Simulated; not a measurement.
input.yaml

```yaml
crystal:
  lattice:
    - [0.0, 2.5889616809, 2.5889616809]
    - [2.5889616809, 0.0, 2.5889616809]
    - [2.5889616809, 2.5889616809, 0.0]
  atoms:
    - { symbol: Si, position: [0.5, 0.5, 0.5] }
    - { symbol: Si, position: [0.75, 0.75, 0.75] }
hamiltonian:
  xc: lda
  pseudopotentials:
    kind: paw
    paw:
      Si: "pseudopotentials/Si.paw"
basis:
  ecutwfc: 420
  fft_grid_basis: typed
kpoints:
  mp_grid: { grid: [9, 9, 9], shift: [0, 0, 0] }
magnetization:
  spin_polarized: false
scf:
  occupations: { method: fermi_dirac, width: 0.05 }
output:
  stress: true
```

Output

```
Warning: the record states the generating functional pbe (its physics header spells it `PBE`), which answers neither for hamiltonian.xc's functional nor for the lda family's — results may be inconsistent (PPs are generated against a specific XC)
Engine: dft, x86_64-unknown-linux-gnu
Pseudopotentials: kind: paw
Pseudopotential: Si, paw, valence charge 4, recommended cutoff 420 eV (normal) 
Functional definition: SPW92
  exchange = slater_x
  correlation = pw_c
Crystal: 2 atoms, lattice volume = 34.706 Å³
Basis set: ecut = 420 eV, 645 PW (Γ)
Bands: 8, of which v1, the nominal top of the filled ones, is band 4 counted from 1 (3 counted from 0)
Symmetry: 48 space group operations
Space group: Fd-3m (ITA 227), of the structure as read, at distance tolerance 3.3e-5 Å
k-points: 35 of 729
Non-local potential: Si, projectors of the file, l = 0: 2, l = 1: 2, l = 2: 2
PAW form: soft (Blöchl's): semilocal exchange-correlation on the pseudo side does not see the compensation charge
PAW frozen core: Si, regenerated for the run's functional, and the local potential with it (the file was generated under x = pbe(κ = 0.804, μ = 0.2195149727645171), c = pbe(β = 0.06672455060314922))
PAW one-centre angular grid: Si, 110 points (default); XC on 64 Gauss nodes
Initial density: superposition of atomic densities (neutral atoms: chi_scale 0, normalization atom), corrected by the library's trained network
Initial wavefunctions: pseudopotential atomic-orbital guess
Functional: x = slater, c = lda
SCF iter   1: F=—  HF=-1217.086377 eV  |F-HF|=—  |Δ(HF+E_count)|=         —  Δρ=4.17e-3  dr2=4.97e-3  ethr=1.77e-3  ⟨swp⟩=6.0  Hψ=2492  notcnv=0
SCF iter   2: F=—  HF=-1217.084642 eV  |F-HF|=—  |Δ(HF+E_count)|=   1.74e-3  Δρ=1.78e-3  dr2=6.81e-4  ethr=6.21e-5  ⟨swp⟩=2.0  Hψ=660  notcnv=0
SCF iter   3: F=—  HF=-1217.084409 eV  |F-HF|=—  |Δ(HF+E_count)|=   2.33e-4  Δρ=2.58e-4  dr2=1.27e-5  ethr=8.52e-6  ⟨swp⟩=2.0  Hψ=420  notcnv=0
SCF iter   4: F=—  HF=-1217.084407 eV  |F-HF|=—  |Δ(HF+E_count)|=   2.54e-6  Δρ=2.81e-5  dr2=1.88e-7  ethr=1.59e-7  ⟨swp⟩=1.0  Hψ=280  notcnv=0
iter 5 did not close the SCF: its close was put off for the readings that it lacked (scf_convergence_deferred on its scf_iter line)
SCF iter   5: F=-1217.084407 eV  HF=-1217.084407 eV  |F-HF|=3.61e-9  |Δ(HF+E_count)|=   4.00e-8  Δρ=8.14e-6  dr2=1.24e-8  ethr=2.35e-9  ⟨swp⟩=1.5  Hψ=327  notcnv=0
SCF iter   6: F=-1217.084407 eV  HF=-1217.084407 eV  |F-HF|=3.02e-11  |Δ(HF+E_count)|=   2.64e-9  Δρ=6.57e-7  dr2=8.96e-11  ethr=1.55e-10  ⟨swp⟩=1.9  Hψ=856  notcnv=0
SCF 1 converged in 6 iterations: F = -1217.084407 eV  dr2 = 8.96e-11
SCF converged after 6 iterations
Free energy (F): -1217.084407 eV
Harris-Foulkes:  -1217.084407 eV  (|F-HF|=3.02e-11)
Internal energy: -1217.083909 eV  (E = F + TS)
E sigma→0 (E₀):  -1217.084158 eV
Entropy (-TS):   -0.000498 eV (-0.249 meV/atom)
Fermi energy:    7.727362 eV
--- Per-component energies (eV) ---
  E_band       = 17.077946
  E_kinetic    = 86.048959
  E_local      = -48.319199  (includes V_loc(G=0)·N_el)
  E_nonlocal   = 56.348978
  E_hartree    = 13.229257
  E_xc         = -111.944581
  E_vxc        = -97.176573  (∫ρ·V_xc dr)
  E_paw        = -972.927683  (= ΣΔE_a)
  E_vpaw       = -6.282786  (= ΣTr[D̂ρ^β])
  E_aug_tail   = 0.000010  (compensation charges beyond the density's cutoff)
  E_ewald      = -239.688313
  E_core_change = 0.168661  (= ΣΔE_core)
  E_smearing   = -0.000498  (= −TS)
  E_closure    = 0.000000  (closes the sum)
  Σ components = -1217.084407   (vs F -1217.084407, Δ=0.00e0)
--- Stress (GPa, compression-positive) ---
       15.973793      -0.000000      -0.000000
       -0.000000      15.973793       0.000000
       -0.000000       0.000000      15.973793
  P = ⅓ Tr σ = 15.9738 GPa (159.738 kbar)
```

Time and hardware: the run behind this (2 atoms in its input) took 1.3 s on one thread (processor not recorded). The program was a development build.
